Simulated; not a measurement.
# ZrC/CaO/ZrC under bias, part 2 of 4

What current flows through ZrC/CaO/ZrC, and is the curve linear and symmetric? Both electrodes are ZrC rock salt(001); the barrier is CaO rock salt(001) (non-polar). In the first transport cell, after relaxation, the nearest pair of electrode and barrier is Zr–O at 2.44 Å, along the normal, at the lower face and Zr–O at 2.44 Å, along the normal, at the upper one. All share a net of side 3.33 Å, which strains the lower electrode by +0.0 % and the barrier by -2.5 %, against typed lattice constants near PBE's. The first steps treat the bulk electrodes alone.

PBE DFT, plane waves, PAW files (the session's first sound run).

So far. Step 2 (The strained electrode): Little changed from the start: no atom moved by 0.005 Å and no cell edge by 0.1 %.

## (3) Relaxing the interfaces

System of this step: ZrC/CaO/ZrC. The cell holds 24 atoms: 8 C, 8 Zr, 4 O and 4 Ca. Cell: a = 3.330 Å, b = 3.330 Å, c = 42.843 Å, α = 90.0°, β = 90.0°, γ = 90.0°. Vacuum lies along c.

Tunnelling depends exponentially on distance, so the interfaces are relaxed first. A short slab in vacuum serves: only the barrier and the layers next to it are taken over, and later cells can add or drop layers in the barrier's middle. The dipole correction removes the field that unlike faces would set up across the vacuum.

input.yaml reads:

```yaml
crystal:
  lattice:
    - [3.33, 0.0, 0.0]
    - [0.0, 3.33, 0.0]
    - [0.0, 0.0, 42.8432004696]
  atoms:
    - { symbol: C, position: [0.5, 0.5, 0.1867274133] }
    - { symbol: Zr, position: [0.0, 0.0, 0.1867274133] }
    - { symbol: C, position: [0.0, 0.0, 0.2417007595] }
    - { symbol: Zr, position: [0.5, 0.5, 0.2417007595] }
    - { symbol: C, position: [0.5, 0.5, 0.2966741057] }
    - { symbol: Zr, position: [0.0, 0.0, 0.2966741057] }
    - { symbol: C, position: [0.0, 0.0, 0.351647452] }
    - { symbol: Zr, position: [0.5, 0.5, 0.351647452] }
    - { symbol: O, position: [0.5, 0.5, 0.4139688189] }
    - { symbol: Ca, position: [0.0, 0.0, 0.4139688189] }
    - { symbol: O, position: [0.0, 0.0, 0.4713229396] }
    - { symbol: Ca, position: [0.5, 0.5, 0.4713229396] }
    - { symbol: O, position: [0.5, 0.5, 0.5286770604] }
    - { symbol: Ca, position: [0.0, 0.0, 0.5286770604] }
    - { symbol: O, position: [0.0, 0.0, 0.5860311811] }
    - { symbol: Ca, position: [0.5, 0.5, 0.5860311811] }
    - { symbol: C, position: [0.5, 0.5, 0.648352548] }
    - { symbol: Zr, position: [0.0, 0.0, 0.648352548] }
    - { symbol: C, position: [0.0, 0.0, 0.7033258943] }
    - { symbol: Zr, position: [0.5, 0.5, 0.7033258943] }
    - { symbol: C, position: [0.5, 0.5, 0.7582992405] }
    - { symbol: Zr, position: [0.0, 0.0, 0.7582992405] }
    - { symbol: C, position: [0.0, 0.0, 0.8132725867] }
    - { symbol: Zr, position: [0.5, 0.5, 0.8132725867] }
kpoints:
  mp_grid: { grid: [8, 8, 1] }
scf:
  occupations: { method: fermi_dirac, width: 0.1 }
  max_iter: 150
hamiltonian:
  xc: pbe
efield:
  axis: 3
  dipole_correction: true
relax:
  f_tol: 0.04
  max_steps: 60
output:
  forces: true
```

Run with:

```sh
$ dft run input.yaml --threads 4 --pin off --max-ram 16384MiB --backend cpu --events-out ev --progress --plain --runs-dir out
```

Numbers of over 12 decimals in the logs are rounded to 6 here.

Log:

```text
[...]
Crystal: 24 atoms, lattice volume = 475.084 Å³
Basis set: ecut = 420 eV, 9359 PW (Γ), exchange–correlation on 48×48×576 points (8 copies of the dense FFT grid, shifted against one another)
Bands: 120, of which v1, the nominal top of the filled ones, is band 96 counted from 1 (95 counted from 0)
Symmetry: 8 space group operations
k-points: 15 of 64
[...]
SCF iter   1: F=—  HF=-45039.342348 eV  |F-HF|=—  |Δ(HF+E_count)|=         —  Δρ=2.34e-3  dr2=3.93e-1  ethr=1.77e-3  p=0.000 e·Å  D=2.04e-13 V/Å  ΔV_dip=-0.00 eV  dr2_dipole=2.13e-8  V_vac-E_F(+/−)=3.61/3.61 eV  ⟨swp⟩=15.1  Hψ=10393  notcnv=0  defer=20
efield: sawtooth ramp at fractional position 0.9500 (placed from the atoms, in the widest stretch of the axis that holds none; the zero of the levels goes with the place), width 0.1000; the density the first Hamiltonian is built on has a dipole p = 0.000 e·Å; the dipole correction subtracts the counter field D = 2.04e-13 V/Å, which shifts the + side's vacuum level by -0.00 eV against the − side's; the planar-averaged density in the ramp window peaks in size at 2.0e-5 e/Å³
[...]
SCF iter   2: F=—  HF=-45039.393418 eV  |F-HF|=—  |Δ(HF+E_count)|=   5.11e-2  Δρ=3.53e-3  dr2=7.60e-1  ethr=2.05e-4  p=0.000 e·Å  D=4.26e-6 V/Å  ΔV_dip=-0.00 eV  dr2_dipole=4.42e-8  V_vac-E_F(+/−)=3.86/3.86 eV  ⟨swp⟩=3.0  Hψ=3231  notcnv=0  defer=135
[...]
SCF iter   6: F=-45039.304107 eV  HF=-45039.304117 eV  |F-HF|=9.55e-6  |Δ(HF+E_count)|=   2.04e-5  Δρ=6.40e-5  dr2=1.79e-5  ethr=2.08e-8  p=0.000 e·Å  D=2.23e-7 V/Å  ΔV_dip=-0.00 eV  dr2_dipole=9.72e-12  V_vac-E_F(+/−)=3.68/3.68 eV  ⟨swp⟩=3.0  Hψ=7084  notcnv=0
WARN: efield: at this solve's end the planar-averaged density reaches 1.27e-5 e/Å³ inside the ramp window [0.9267, 0.0733] (bound 1e-5 e/Å³); the window's nearer edge stands 4.86 Å from this solve's nearest atom along the axis. Its work functions, free energy, forces, stress, dipole, levels and responses can be off, and this figure does not tell by how much. A short vacuum, a low `basis.ecutwfc` or `basis.ecutrho_ratio` and negative occupations (`scf.occupations.method`) can put density there. See the manual's quickstart, § The vacuum guard
SCF 1 converged in 6 iterations: F = -45039.304107 eV  dr2 = 1.79e-5
[...]
relax step   1: F+E_penalty+E_count = -45039.30410698 eV  Δ(F+E_penalty+E_count) = +0.000e0 eV  max|allowed force component| = 1.131e0 eV/Å  Δτ_max = 0.0000 Å  (6 SCF iters, dr2 threshold 4.00e-5 eV, accepted)
[...]
SCF iter   1: F=—  HF=-45039.561464 eV  |F-HF|=—  |Δ(HF+E_count)|=         —  Δρ=9.66e-3  dr2=7.93e-1  ethr=4.12e-4  p=0.000 e·Å  D=2.23e-7 V/Å  ΔV_dip=-0.00 eV  dr2_dipole=6.70e-11  V_vac-E_F(+/−)=3.81/3.81 eV  ⟨swp⟩=1.1  Hψ=6370  notcnv=0  defer=132
efield: sawtooth ramp at fractional position 0.9500 (handed on by an earlier solve), width 0.1000; the density the first Hamiltonian is built on has a dipole p = 0.000 e·Å; the dipole correction subtracts the counter field D = 2.23e-7 V/Å, which shifts the + side's vacuum level by -0.00 eV against the − side's; the planar-averaged density in the ramp window peaks in size at 4.3e-6 e/Å³
[...]
SCF iter   2: F=—  HF=-45039.754103 eV  |F-HF|=—  |Δ(HF+E_count)|=   1.93e-1  Δρ=9.55e-3  dr2=1.57e0  ethr=4.12e-4  p=0.000 e·Å  D=1.28e-7 V/Å  ΔV_dip=-0.00 eV  dr2_dipole=2.20e-9  V_vac-E_F(+/−)=4.11/4.11 eV  ⟨swp⟩=5.1  Hψ=4986  notcnv=0  defer=148
[...]
SCF iter   7: F=-45039.408746 eV  HF=-45039.408743 eV  |F-HF|=3.16e-6  |Δ(HF+E_count)|=   9.53e-6  Δρ=3.51e-5  dr2=3.89e-6  ethr=3.46e-8  p=-0.000 e·Å  D=-6.68e-8 V/Å  ΔV_dip=0.00 eV  dr2_dipole=6.40e-12  V_vac-E_F(+/−)=4.28/4.29 eV  ⟨swp⟩=4.0  Hψ=4717  notcnv=0
SCF 2 converged in 7 iterations: F = -45039.408746 eV  dr2 = 3.89e-6
[...]
relax step   2: F+E_penalty+E_count = -45039.40874610 eV  Δ(F+E_penalty+E_count) = -1.046e-1 eV  max|allowed force component| = 1.288e0 eV/Å  Δτ_max = 0.1940 Å  (7 SCF iters, dr2 threshold 8.00e-5 eV, accepted)
[...]
SCF iter   7: F=-45039.580246 eV  HF=-45039.580245 eV  |F-HF|=8.16e-7  |Δ(HF+E_count)|=   9.27e-6  Δρ=3.89e-5  dr2=4.93e-6  ethr=1.34e-8  p=-0.000 e·Å  D=-4.10e-8 V/Å  ΔV_dip=0.00 eV  dr2_dipole=4.72e-11  V_vac-E_F(+/−)=4.01/4.01 eV  ⟨swp⟩=4.1  Hψ=5062  notcnv=0
SCF 3 converged in 7 iterations: F = -45039.580246 eV  dr2 = 4.93e-6
relax step   3: F+E_penalty+E_count = -45039.58024559 eV  Δ(F+E_penalty+E_count) = -1.715e-1 eV  max|allowed force component| = 1.788e-1 eV/Å  Δτ_max = 0.1545 Å  (7 SCF iters, dr2 threshold 1.00e-4 eV, accepted)
[...]
relax step   4: F+E_penalty+E_count = -45039.58761806 eV  Δ(F+E_penalty+E_count) = -7.372e-3 eV  max|allowed force component| = 7.502e-2 eV/Å  Δτ_max = 0.0421 Å  (7 SCF iters, dr2 threshold 2.00e-6 eV, accepted)
SCF iter   1: F=—  HF=-45039.588437 eV  |F-HF|=—  |Δ(HF+E_count)|=         —  Δρ=6.17e-4  dr2=3.43e-3  ethr=1.69e-5  p=0.000 e·Å  D=3.74e-8 V/Å  ΔV_dip=-0.00 eV  dr2_dipole=1.04e-12  V_vac-E_F(+/−)=3.99/3.99 eV  ⟨swp⟩=2.8  Hψ=3245  notcnv=0  defer=136
[...]
SCF iter   7: F=-45039.588743 eV  HF=-45039.588743 eV  |F-HF|=4.77e-8  |Δ(HF+E_count)|=   1.55e-7  Δρ=3.75e-6  dr2=4.76e-8  ethr=5.21e-11  p=-0.000 e·Å  D=-1.69e-8 V/Å  ΔV_dip=0.00 eV  dr2_dipole=5.05e-14  V_vac-E_F(+/−)=4.00/4.00 eV  ⟨swp⟩=5.0  Hψ=5948  notcnv=0
SCF 5 converged in 7 iterations: F = -45039.588743 eV  dr2 = 4.76e-8
[...]
relax step   5: F+E_penalty+E_count = -45039.58874291 eV  Δ(F+E_penalty+E_count) = -1.125e-3 eV  max|allowed force component| = 8.752e-3 eV/Å  Δτ_max = 0.0089 Å  (7 SCF iters, accepted)
SCF converged after 7 iterations
Free energy (F): -45039.588743 eV
[...]
Internal energy: -45039.502646 eV  (E = F + TS)
E sigma→0 (E₀):  -45039.545695 eV
Entropy (-TS):   -0.086097 eV (-3.587 meV/atom)
Fermi energy:    7.458684 eV
Dipole field:    D = -0.000000 V/Å  (p = -0.000001 e·Å, saw-weighted, corrected)
Work function:   Φ+ = 3.9999 eV   Φ− = 3.9999 eV
Levels:          The Fermi level and band energies are counted from a zero that moves with the ramp; work functions are not
[...]
--- Forces (eV/Å), atoms counted from 1 ---
  atom   1  C     -0.00000000     0.00000000     0.00160055
  atom   2  Zr     0.00000000     0.00000000     0.00268259
  atom   3  C     -0.00000000     0.00000000    -0.00027969
  atom   4  Zr     0.00000000     0.00000000     0.00118586
  atom   5  C     -0.00000000     0.00000000    -0.00143452
  atom   6  Zr     0.00000000     0.00000000    -0.00037372
  atom   7  C     -0.00000000     0.00000000     0.00875076
  atom   8  Zr    -0.00000000     0.00000000    -0.00388419
  atom   9  O     -0.00000000     0.00000000    -0.00126257
  atom  10  Ca     0.00000000     0.00000000    -0.00023969
  atom  11  O     -0.00000000     0.00000000    -0.00212436
  atom  12  Ca     0.00000000     0.00000000    -0.00657904
  atom  13  O      0.00000000     0.00000000     0.00212371
  atom  14  Ca     0.00000000     0.00000000     0.00657921
  atom  15  O     -0.00000000     0.00000000     0.00126315
  atom  16  Ca    -0.00000000     0.00000000     0.00024008
  atom  17  C      0.00000000     0.00000000    -0.00875204
  atom  18  Zr     0.00000000     0.00000000     0.00388617
  atom  19  C     -0.00000000     0.00000000     0.00143427
  atom  20  Zr    -0.00000000     0.00000000     0.00037426
  atom  21  C      0.00000000     0.00000000     0.00028014
  atom  22  Zr     0.00000000     0.00000000    -0.00118490
  atom  23  C      0.00000000     0.00000000    -0.00160243
  atom  24  Zr     0.00000000     0.00000000    -0.00268372
  max |Σ_I F_I| component: 1.21e-7 eV/Å
--- Relaxed structure (5 steps of the walk, 5 accepted, 0 SCFs on fresh bases) ---
  F+E_penalty+E_count = -45039.58874291 eV   max|allowed force component| = 8.752e-3 eV/Å
  atoms:
    - { symbol: C, position: [0.5, 0.5, 0.191719] }
    - { symbol: Zr, position: [0, 0.0, 0.193526] }
    - { symbol: C, position: [0, 0.0, 0.246010] }
    - { symbol: Zr, position: [0.5, 0.5, 0.246940] }
    - { symbol: C, position: [0.5, 0.5, 0.301482] }
    - { symbol: Zr, position: [0, 0.0, 0.301347] }
    - { symbol: C, position: [0, 0.0, 0.355992] }
    - { symbol: Zr, position: [0.5, 0.5, 0.356001] }
    - { symbol: O, position: [0.5, 0.5, 0.412945] }
    - { symbol: Ca, position: [0, 0.0, 0.414176] }
    - { symbol: O, position: [0, 0.0, 0.471700] }
    - { symbol: Ca, position: [0.5, 0.5, 0.471362] }
    - { symbol: O, position: [0.5, 0.5, 0.528300] }
    - { symbol: Ca, position: [0, 0.0, 0.528638] }
    - { symbol: O, position: [0, 0.0, 0.587055] }
    - { symbol: Ca, position: [0.5, 0.5, 0.585824] }
    - { symbol: C, position: [0.5, 0.5, 0.644008] }
    - { symbol: Zr, position: [0, 0.0, 0.643999] }
    - { symbol: C, position: [0, 0.0, 0.698518] }
    - { symbol: Zr, position: [0.5, 0.5, 0.698653] }
    - { symbol: C, position: [0.5, 0.5, 0.753990] }
    - { symbol: Zr, position: [0, 0.0, 0.753060] }
    - { symbol: C, position: [0, 0.0, 0.808281] }
    - { symbol: Zr, position: [0.5, 0.5, 0.806474] }
```

Wall time 1.9 min (4 threads of Arm Neoverse V1, shared host); peak memory 1.7 GiB.

Step by step:

| step | energy less that of the first step (eV) | largest force component (eV/Å) |
| --- | --- | --- |
| 1 | 0.0000 | 1.1311 |
| 2 | -0.1046 | 1.2878 |
| 3 | -0.2761 | 0.1788 |
| 4 | -0.2835 | 0.0750 |
| 5 | -0.2846 | 0.0088 |

The run keeps the 8 symmetry operations that it works with, so distortions that break them were not tested.

The atoms that moved most (Å):

| atom | dx | dy | dz | length |
| --- | --- | --- | --- | --- |
| Zr2 | 0.000 | 0.000 | 0.291 | 0.291 |
| Zr24 | 0.000 | 0.000 | -0.291 | 0.291 |
| Zr4 | 0.000 | 0.000 | 0.224 | 0.224 |
| Zr22 | 0.000 | 0.000 | -0.224 | 0.224 |
| C1 | 0.000 | 0.000 | 0.214 | 0.214 |
| C23 | 0.000 | 0.000 | -0.214 | 0.214 |
| C19 | 0.000 | 0.000 | -0.206 | 0.206 |
| C5 | 0.000 | 0.000 | 0.206 | 0.206 |

Numbers from this step:

| Property | Result |
| --- | --- |
| free energy | -45039.5887 eV |
| Fermi energy | 7.459 eV |

The largest force component on a free atom ends at 0.0088 eV/Å. At one or more of this run's solves the program warned of density in the dipole ramp over its bound, where dipole, forces and levels can be off.

(Part 2 of 4 ends here.)

[Logs are printed without paths, hosts, clocks, repeated set-up lines and the standing remarks that a program may print on its own settings, such as how far it seeks lower states.]

[Hosts, paths, dates, database ids (printed as entryN), source tags and the programs' standing remarks are cut or masked in the printed files.]
